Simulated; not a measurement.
## Two states of BaCrO₃

```
CELL_PARAMETERS angstrom
3.89517 0.00000 0.00000
0.00000 3.89517 0.00000
0.00000 0.00000 7.79035
ATOMIC_POSITIONS crystal
Cr 0.00000 0.00000 0.00000
Cr 0.00000 0.00000 0.50000
O 0.50000 0.00000 0.00000
O 0.50000 0.00000 0.50000
O 0.00000 0.50000 0.00000
O 0.00000 0.50000 0.50000
O 0.00000 0.00000 0.25000
O 0.00000 0.00000 0.75000
Ba 0.50000 0.50000 0.25000
Ba 0.50000 0.50000 0.75000
```

Level: LDA; 420 eV; 6×6×3 Γ-centred mesh; fermi-dirac occupations (width 0.1 eV); the program, fixed geometry.

State A: Cr1 down, Cr2 up (collinear spin). State B: Cr1 up, Cr2 up (collinear spin).

Question: Compare the two self-consistent states.

Answer: State A is lower by 16.9 meV an atom at zero smearing; in free energy at this smearing B lies +15.3 meV an atom from A.

```json
{"state": "A", "free energy (meV/atom)": "0.0", "largest moment in a small sphere (μB)": "1.38", "net moment (μB/cell)": "0.00", "gap on mesh (eV)": "metal", "pressure (GPa)": "-8.5", "largest force (eV/Å)": "0.00"}
{"state": "B", "free energy (meV/atom)": "15.3", "largest moment in a small sphere (μB)": "1.43", "net moment (μB/cell)": "3.63", "gap on mesh (eV)": "metal", "pressure (GPa)": "-7.8", "largest force (eV/Å)": "0.00"}
```

Origin: a known structure type with other elements, at an estimated volume, so it need not be a known compound. Caveats: semilocal functionals often miss the gap of such magnets.

Timing: of two timed runs behind this (inputs of 10 atoms), the shorter took 47 s of wall time and the longer 1.9 min, on 2 threads (processor not recorded). The program was a development build.
